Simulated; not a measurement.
Suppose Zr6GeRu takes space group Pm-3 (No. 200), with Zr on 6f; Ge on 1b; Ru on 1a. The cell of Zr6GeRu is invented: species swapped into a database cell of Nb6SiSn, with Zr on the Nb sites, Ru on the Si sites and Ge on the Sn sites.

The calculation used DFT PBE, scalar-relativistic, plane waves, PAW. Cutoff 420 eV, Γ-centred mesh, Gaussian smearing, no spin polarisation.

The zero of energy is the elements' standard structures at the same level; no fitted shifts are applied.

Question: Predict the relaxed structure.

Answer:

Space group Pm-3 (No. 200). a = 5.445 Å, b = 5.445 Å, c = 5.445 Å, α = 90.00°, β = 90.00°, γ = 90.00°
| atom | site | symmetry | x | y | z |
| --- | --- | --- | --- | --- | --- |
| Zr | 6f | mm2.. | 0.0000 | 0.5000 | 0.7539 |
| Ge | 1b | m-3. | 0.5000 | 0.5000 | 0.5000 |
| Ru | 1a | m-3. | 0.0000 | 0.0000 | 0.0000 |

Zr is surrounded by 2 Zr at 2.68–2.77 Å, 2 Ru at 3.03 Å, 2 Ge at 3.05 Å and 8 Zr at 3.33 Å; Ge is surrounded by 12 Zr at 3.05 Å; Ru is surrounded by 12 Zr at 3.03 Å. Another local minimum with the same sites may exist.

Question: And its energy and gap?

Answer: The formation energy is −0.27 eV/atom and the gap on the 6×6×6 mesh of the 8-atom cell is 0 eV (a metal).

The last run used Gaussian smearing of 0.10 eV. A later test with randomly moved atoms led to a structure 17 meV/atom lower, so this end is a saddle point or a shallow minimum. Another cell of the same search, in P4/mmm, lies 29 meV/atom lower, so this cell isn't the stable form at this level.

Wall time of the runs with 8 atoms in the input, where recorded: PBE single point, 37 s; PBE cell relaxation (3 runs), 23 s to 3.7 min each. They ran on one thread of Intel Xeon at 2.7 GHz. Launch command: `dft run input.yaml --threads 1 --pin off --max-ram 2560MiB --backend cpu --events-out ev --progress --plain --runs-dir out`. Each time covers all that its run computed. The hosts were shared, and the program was a development build.
